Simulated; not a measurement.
Theory: DFT PBE, scalar-relativistic, plane waves, PAW. All cells share a 420 eV cutoff and Γ-centred k meshes spaced at most about 0.3 Å⁻¹ (about 0.25 or finer for metals, 2π included). No spin polarisation.

All energies are static (0 K, no zero-point motion).

Compare these two cells of ZrTi3Si8, each relaxed at this level.

A.

```yaml
crystal:
  lattice:
    - [2.44291, -4.34255, 0.00000]
    - [2.44291, 4.34255, 0.00000]
    - [0.00000, 0.00000, 8.39795]
  atoms:
    - { symbol: Zr, position: [0.50000, 0.50000, 0.00000] }
    - { symbol: Ti, position: [0.00000, 0.00000, 0.50000] }
    - { symbol: Ti, position: [0.50000, 0.00000, 0.74797] }
    - { symbol: Ti, position: [0.00000, 0.50000, 0.25203] }
    - { symbol: Si, position: [0.00000, 0.00000, 0.83127] }
    - { symbol: Si, position: [0.50000, 0.50000, 0.34308] }
    - { symbol: Si, position: [0.00000, 0.00000, 0.16873] }
    - { symbol: Si, position: [0.50000, 0.50000, 0.65692] }
    - { symbol: Si, position: [0.50000, 0.00000, 0.09436] }
    - { symbol: Si, position: [0.00000, 0.50000, 0.58618] }
    - { symbol: Si, position: [0.50000, 0.00000, 0.41382] }
    - { symbol: Si, position: [0.00000, 0.50000, 0.90564] }
```

B.

```yaml
crystal:
  lattice:
    - [4.19671, -4.33945, 0.00000]
    - [4.19671, 4.33945, 0.00000]
    - [0.00000, 0.00000, 4.88582]
  atoms:
    - { symbol: Zr, position: [0.50000, 0.50000, 0.00000] }
    - { symbol: Ti, position: [0.00000, 0.50000, 0.75182] }
    - { symbol: Ti, position: [0.50000, 0.00000, 0.24818] }
    - { symbol: Ti, position: [0.00000, 0.00000, 0.50000] }
    - { symbol: Si, position: [0.84489, 0.33369, 0.25694] }
    - { symbol: Si, position: [0.33369, 0.84489, 0.74306] }
    - { symbol: Si, position: [0.15511, 0.66631, 0.25694] }
    - { symbol: Si, position: [0.66631, 0.15511, 0.74306] }
    - { symbol: Si, position: [0.66936, 0.66936, 0.50000] }
    - { symbol: Si, position: [0.15687, 0.15687, 0.00000] }
    - { symbol: Si, position: [0.33064, 0.33064, 0.50000] }
    - { symbol: Si, position: [0.84313, 0.84313, 0.00000] }
```

Problem. Which arrangement of the elements on these sites is preferred, and by what margin?

Solution. They are level within the accuracy (6 meV/atom apart, with B the lower in these runs). The two share one framework of sites and differ in which element sits where. A has space group C222 (No. 21), 14.8 Å³/atom and no gap on its mesh; B has space group C222 (No. 21), 14.8 Å³/atom and no gap. Counting Si atoms around Ti and Zr (those within 1.25 times the shortest such distance or 1.15 times the sum of covalent radii, 1.27 where that leaves under three; a plus sign parts nearer from farther groups; a slash parts the counts of unlike sites), A has Zr 10, Ti 10 and B has Zr 10, Ti 10/4+6. B holds Si–Si nets (shortest 2.53 Å); in A the shortest Si–Si distance is 2.56 Å, near bonding range too. Both come from invented guesses. Shaken at random and relaxed again, A came back. Shaken at random and relaxed again, B came back. Checks on A: no imaginary mode at Γ (other wave vectors untested). Checks on B: no imaginary mode on a 1×1×2 q mesh.

The k mesh leaves some 4 meV/atom of noise in the energy of each metallic cell.
